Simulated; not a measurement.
# Strain and the gap of ZrS2 (fluorite)

ZrS2 (fluorite), relaxed with r2SCAN. The symmetry is Fm-3m (No. 225, cubic); conventional cell a = 6.257 Å, 20.41 Å³ an atom. Around Zr lie 8 S at 2.71 Å; around S lie 4 Zr at 2.71 Å.

The axes x, y and z are those of this cell:
```xyz
3
Lattice="0.0000 3.1284 3.1284 3.1284 0.0000 3.1284 3.1284 3.1284 0.0000" Properties=species:S:1:pos:R:3 pbc="T T T"
Zr    0.0000    0.0000    0.0000
S     1.5642    1.5642    1.5642
S     4.6925    4.6925    4.6925
```

Unstrained: The HSE06 gap is indirect, 0.586 eV (X to Γ), below the direct gap of 0.641 eV at X. Meshes: HSE06 6×6×6. Strains are changes of length per length, and xy shears are angles. After each strain the atoms were relaxed again with r2SCAN within the symmetry that the strain leaves, so tilts or polar shifts that break it weren't tested; points keep the names that they have in the unstrained zone. (Calculated; spin-unpolarised; the phase may be known or hypothetical.)

Changes of the least gap in eV (an overlap counts as a negative gap):

| strain | volume change (%) | space group | HSE06 |
| --- | --- | --- | --- |
| epitaxial -0.5 % in the xy plane, free normal strain +0.20 % | -0.8 | I4/mmm | -0.077 |
| uniaxial +1.0 % along x | +1.0 | I4/mmm | -0.045 |
| xy shear, engineering strain (angle) -5.0 % | -0.1 | Immm | -0.021 |
| isotropic -4.0 % on every length | -11.5 | Fm-3m | -0.437 |
| epitaxial +1.0 % in the plane normal to [111], free normal strain -2.07 % | -0.1 | R-3m | +0.002 |

Epitaxial -0.5 % in the xy plane, free normal strain +0.20 %. HSE06: the gap goes from 0.586 to 0.509 eV (-0.077 eV).

Uniaxial +1.0 % along x, other directions held. HSE06: the gap goes from 0.586 to 0.541 eV (-0.045 eV).

Xy shear, engineering strain (angle) -5.0 %. HSE06: the gap goes from 0.586 to 0.565 eV (-0.021 eV).

Isotropic -4.0 % on every length. HSE06: the gap goes from 0.586 to 0.149 eV (-0.437 eV); so small a gap is at the limit of these settings. For HSE06, dE_g/d ln V = 3.6 eV over this step.

Epitaxial +1.0 % in the plane normal to [111], free normal strain -2.07 %. HSE06: the gap goes from 0.586 to 0.588 eV (+0.002 eV).

The meshes of the hybrids are coarse, so their gaps aren't converged to the digits shown.

Timing: 6 timed runs behind this (HSE06 single point; inputs of 3 atoms) took 54 to 81 s of wall time each (median 67 s), on 2 threads of Intel Xeon Platinum 8559C (Emerald Rapids). Launch command: `dft run input.yaml --threads 2 --pin off --max-ram 2211MiB --backend cpu --events-out ev --progress --plain --runs-dir out`. The hosts were shared with other jobs. The program was a development build.
